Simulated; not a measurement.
Calculated core-level photoemission for Rb2WS4

Cell: a COD entry, ions relaxed with PBE at fixed cell; a hole's nearest image is 7.0 Å away.

```cif
data_Rb2WS4
_symmetry_space_group_name_H-M 'Pnma'
_symmetry_Int_Tables_number 62
_cell_length_a 9.6254
_cell_length_b 7.0218
_cell_length_c 12.3761
_cell_angle_alpha 90.000
_cell_angle_beta 90.000
_cell_angle_gamma 90.000
loop_
_atom_site_label
_atom_site_type_symbol
_atom_site_symmetry_multiplicity
_atom_site_Wyckoff_symbol
_atom_site_fract_x
_atom_site_fract_y
_atom_site_fract_z
Rb1 Rb 4 c 0.4593 0.2500 0.1656
Rb5 Rb 4 c 0.6592 0.2500 0.6083
W9 W 4 c 0.2480 0.2500 0.5733
S13 S 4 c 0.2877 0.2500 0.3983
S17 S 8 d 0.3448 0.9967 0.6451
S25 S 4 c 0.0225 0.2500 0.6078
```

One atom of each set is listed.

Method: Kohn–Sham DFT, PBE, plane waves and PAW, scalar-relativistic, 420 eV cutoff, Γ-centred 2×3×2 k-points, fixed occupations.

Each value is a total-energy difference between the cell with one core hole and the ground state (ΔSCF), the electron removed. The valence electrons get no spin in the cell with the hole, so they can't polarise against the unpaired core electron; that puts absolute values high, by some tenths of an eV and in some cases by about 1 eV. These are bare differences without image correction or alignment, so only shifts between sites of one element carry meaning.

Task: How far do the Rb 3d, S 2p lines of the distinct sites lie apart?

Result: 

```
 line  atom                                                        first shell  shift from the lowest of its kind (eV)
Rb 3d     1                                                 9 S at 3.26–3.59 Å                                    0.00
Rb 3d     5  11 S at 3.50–4.42 Å; also 4 W at 3.98–4.26 Å, 3 Rb at 4.45–4.63 Å                                    0.44
 S 2p    13                            1 W at 2.20 Å; also 2 Rb at 3.26–3.32 Å                                    0.00
 S 2p    17                                                      1 W at 2.20 Å                                    0.07
 S 2p    25                                                      1 W at 2.21 Å                                    0.02
```

Shifts between sites are good to a few tenths of an eV; absolute PBE values can be off by an eV or more, and the 3d and 4f lines of heavy atoms by several eV. Multiplets, satellites and widths aren't calculated.

Cost: the run behind this (28 atoms in its input) took 5.1 min (wall time) on 4 threads of Arm Neoverse V1. Launch command: `dft run input.yaml --threads 4 --pin off --max-ram 8192MiB --backend cpu --events-out ev --progress --plain --runs-dir out`. The host was shared with other jobs. The program was a development build.
